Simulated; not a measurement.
A crystal relaxed with r2SCAN has space group Cm (No. 8) and a = 12.177 Å, b = 3.335 Å, c = 5.794 Å, β = 117.9°.

```csv
atom,site,x,y,z
Ga,2a,0.5075,0.5000,0.6809
Ga,2a,0.7467,0.0000,0.0850
N,2a,0.6894,0.5000,0.8825
N,2a,0.9381,0.0000,0.2756
Ga,2a,0.9947,0.5000,0.1567
Xx,2a,0.7472,0.5000,0.5741
N,2a,0.6729,0.0000,0.3135
N,2a,0.9535,0.5000,0.7816
```

The r2SCAN gap is indirect, 1.72 eV (A to Γ), below the direct gap of 2.07 eV at Γ. The HSE06 gap is indirect, 2.51 eV (A to Γ), below the direct gap of 2.83 eV at Γ. Meshes: r2SCAN 8×8×6, HSE06 4×4×4.

Q: Which element is Xx?
A. La
B. Y
C. Lu
D. Sc

A: B. Xx is Y: YGa3N4 as one 8-atom ordering (Cm) on the wurtzite lattice. Ga has 4 N at 1.96–2.09 Å; Ga has 4 N at 1.92–2.06 Å; N has 3 Ga at 1.96–1.97 Å and 1 Y at 2.21 Å; N has 4 Ga at 2.04–2.09 Å; Ga has 4 N at 1.92–2.04 Å; Y has 4 N at 2.14–2.22 Å; N has 2 Ga at 1.92 Å and 2 Y at 2.14 Å; N has 3 Ga at 1.98–1.99 Å and 1 Y at 2.22 Å.

No spin polarisation. The prototype was imposed, so other structures may be more stable.

The meshes of the hybrids are coarse, so their gaps aren't converged to the digits shown.

Cost: 6 timed runs behind this (inputs of 8 atoms) took 20 s to 2.5 min of wall time each (median 1.7 min), on 4 threads of Arm Neoverse V1. Among them: r2SCAN single point, 30 s; r2SCAN relaxation, 95 s; HSE06 single point, 2.5 min. This isn't a like-for-like benchmark. The hosts were shared, and the program was a development build.
